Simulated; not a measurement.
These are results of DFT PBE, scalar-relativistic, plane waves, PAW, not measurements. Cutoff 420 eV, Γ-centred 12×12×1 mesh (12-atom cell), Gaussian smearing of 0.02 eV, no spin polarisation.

Formation energies are uncorrected and refer to the elements' standard structures at the same level.

**Question.** Suggest a trial structure for a hexagonal semiconductor made of Mo, Se and W, with a gap near 1.2 eV, a formation energy near −0.65 eV/atom and a density near 6.3 g/cm³, in a cell of 12 atoms. Its symmetry should be P-6m2 (No. 187).

**Answer.** Mo3WSe8, space group P-6m2 (No. 187). Around Mo on a site of symmetry 3m lie 6 Se at 2.54 Å; around Mo on a site of symmetry -6m2 lie 6 Se at 2.54 Å; around W lie 6 Se at 2.55 Å; Se on its first site is surrounded by 3 Mo at 2.54 Å; 3 more sites not described.

```
Mo W Se
1.0
     3.32058    0.00000    0.00000
    -1.66029    2.87571    0.00000
     0.00000    0.00000   30.31879
Mo W Se
3 1 8
Cartesian
  1.6603 0.9586 7.5932
  1.6603 0.9586 22.7256
  0.0000 1.9171 15.1594
  0.0000 1.9171 0.0000
  0.0000 1.9171 9.2620
  0.0000 1.9171 24.3945
  1.6603 0.9586 1.6784
  1.6603 0.9586 16.8283
  0.0000 1.9171 5.9243
  0.0000 1.9171 21.0567
  1.6603 0.9586 28.6404
  1.6603 0.9586 13.4905
```

The volume per atom is 24.1 Å³, the density is 6.3 g/cm³ and the formation energy is −0.653 eV/atom. The gap on the 12×12×1 mesh of the 12-atom cell is 1.22 eV.

The cell was found from a structure generator's guess, not taken from experiment. Other answers may fit too; this one was computed.

Weakly bound directions are ill-defined at this level, which has no dispersion term. These runs have no spin–orbit coupling, which can matter for W. Kohn–Sham gaps at this level usually fall short of measured ones. The reference form of Se is held partly by dispersion forces, which this level lacks. Symmetry constrained the relaxation, so the result can be a saddle point.

Wall time of the runs with 12 atoms in the input, where recorded: PBE single point, 31 s; PBE cell relaxation (2 runs), 2.6 to 2.9 min each. They ran on 4 threads of Intel Xeon at 2.7 GHz. Launch command: `dft run input.yaml --threads 4 --pin off --max-ram 8192MiB --backend cpu --events-out ev --progress --plain --runs-dir out`. Each time covers all that its run computed. The hosts were shared with other jobs. The program was a development build.
